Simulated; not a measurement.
Crystal: Bi, diamond type, 2 atoms in the cell.

The calculation used an electronic-structure code, r²SCAN, all-electron LAPW, point nucleus.

k-mesh 8×8×8 Γ-centred; Fermi–Dirac smearing of 0.1 eV; no spin polarisation; no spin–orbit coupling.

| V (Å³/atom) | a (Å) | E − E(min) (meV/atom) | P (GPa) |
| --- | --- | --- | --- |
| 44.661 | 7.0959 | 17.63 | 2.17 |
| 46.117 | 7.1722 | 3.69 | 0.94 |
| 47.573 | 7.2469 | 0.00 | -0.10 |
| 49.030 | 7.3201 | 5.05 | -0.99 |
| 50.486 | 7.3919 | 17.51 | -1.74 |

Question: Fit a third-order Birch–Murnaghan equation of state to the energies.

Answer: V₀ = 47.422 Å³/atom (a₀ = 7.239 Å), B₀ = 31.7 GPa, B₀′ = 4.26.

This cubic structure is a model: it isn't the usual form of the substance at ambient conditions, and such phases are metastable or hypothetical. Spin–orbit coupling is left out, which matters for 6p elements such as Tl, Pb and Bi.
